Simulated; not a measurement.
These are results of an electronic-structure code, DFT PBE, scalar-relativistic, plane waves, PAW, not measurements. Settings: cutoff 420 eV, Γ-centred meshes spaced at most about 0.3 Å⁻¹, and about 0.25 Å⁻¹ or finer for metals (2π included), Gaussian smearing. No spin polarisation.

All energies are static (0 K, no zero-point motion).

Two forms of TiAl2C2 were relaxed alike.

1.

```xyz
10
Lattice="5.6321 0.0000 0.0000 0.0000 3.3289 0.0000 -0.0789 0.0000 5.8908" Properties=species:S:1:pos:R:3 pbc="T T T"
Ti    5.5585    2.4966    4.6164
Ti   -0.0053    0.8322    1.2744
Al    1.8524    0.8322    3.4121
Al    1.9664    2.4966    0.5190
Al    3.7009    2.4966    2.4787
Al    3.5868    0.8322    5.3718
C     4.1118    0.8322    3.4623
C     4.1099    2.4966    0.5143
C     1.4414    2.4966    2.4285
C     1.4433    0.8322    5.3765
```

2.

```xyz
5
Lattice="3.3668 0.0000 0.0000 -1.6834 2.9157 0.0000 0.0000 0.0000 5.5849" Properties=species:S:1:pos:R:3 pbc="T T T"
Ti    0.0000    0.0000    0.0000
Al    1.6834    0.9719    3.6667
Al    0.0000    1.9438    1.9182
C     1.6834    0.9719    1.4778
C     0.0000    1.9438    4.1071
```

**Question.** Which form is favoured at zero pressure, and by what margin per atom?

**Answer.** They are level within the accuracy (3 meV/atom apart, with cell 1 the lower in these runs). Cell 1 has space group P2_1/m (No. 11), 11.0 Å³/atom and no gap on its mesh; cell 2 has space group P-3m1 (No. 164), 11.0 Å³/atom and no gap. Counting C atoms around Al and Ti (those within 1.25 times the shortest such distance or 1.15 times the sum of covalent radii, 1.27 where that leaves under three; a plus sign parts nearer from farther groups; a slash parts the counts of unlike sites), cell 1 has Ti 6, Al 3+1/4 and cell 2 has Ti 6, Al 3+1. In cell 1, around Ti lie 5 C at 2.35–2.49 Å, 6 Al at 2.66–2.83 Å, 1 C at 2.66 Å and 2 Ti at 3.04 Å; Al on its first site is surrounded by 3 C at 1.98–2.01 Å, 1 C at 2.26 Å, 3 Al at 2.62–2.66 Å and 3 Ti at 2.82–2.83 Å; C on its first site has 3 Al at 1.98 Å, 1 Al at 2.26 Å, 2 Ti at 2.49 Å and 1 Ti at 2.66 Å; 2 more sites not described. In cell 2, around Ti lie 6 C at 2.44 Å and 6 Al at 2.73 Å; around Al lie 3 C at 1.99 Å, 1 C at 2.19 Å, 3 Al at 2.61 Å and 3 Ti at 2.73 Å; around C lie 3 Al at 1.99 Å, 1 Al at 2.19 Å and 3 Ti at 2.44 Å. Origin: cell 1, invented, then shaken at random and relaxed again; cell 2, invented.

For metals, differences of a few meV/atom aren't resolved. Cells relaxed within their symmetry can be saddle points.
